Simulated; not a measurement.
Structure optimisation: phosphorus, dhcp

Computed with DFT, RPBE, plane waves (420 eV) with PAW, scalar-relativistic. The PAW files were generated under PBE, with cores re-solved for the functional.

k-point mesh 13×13×4, Fermi-Dirac smearing 0.1 eV, no spin polarisation. Cell and atoms relax.

Starting structure:

```
P
1.0
     2.78186    0.00000    0.00000
    -1.39093    2.40916    0.00000
     0.00000    0.00000    9.08555
P
4
Direct
  0.00000 0.00000 0.00000
  0.00000 0.00000 0.50000
  0.33333 0.66667 0.25000
  0.66667 0.33333 0.75000
```

**Question.** The pressure at the start is -2.4 GPa. By how much does the volume change?

**Answer.** From 15.22 to 14.96 Å³ per atom, -1.7 %. The final cell has a = 2.640 Å, c = 9.917 Å (c/a = 3.757).

**Question.** How much energy does the relaxation gain?

**Answer.** 29.0 meV per atom.

Path of the relaxation (the plane waves are chosen anew near the end, which can shift the energy a little):

| step | E − E(final) (meV/atom) | V (Å³/atom) | P (GPa) | max force (eV/Å) |
| --- | --- | --- | --- | --- |
| 0 | 28.98 | 15.223 | -2.35 | 0.000 |
| 1 | 23.96 | 14.827 | -0.24 | 0.000 |
| 2 | 19.30 | 14.512 | 1.63 | 0.000 |
| 3 | 16.57 | 14.031 | 6.11 | 0.000 |
| 4 | 0.53 | 14.981 | -0.17 | 0.000 |
| 5 | 0.49 | 14.939 | 0.02 | 0.000 |
| 6 | 0.02 | 14.939 | 0.08 | 0.000 |
| 7 | 0.00 | 14.961 | 0.00 | 0.000 |
| 8 | 0.00 | 14.961 | 0.00 | 0.000 |

Time and hardware: the RPBE relaxation behind this (4 atoms in its input) took 17 s (wall time) on 2 threads of Intel Xeon Platinum 8259CL (Skylake/Cascade Lake). The host was shared with other jobs. The program was a development build.
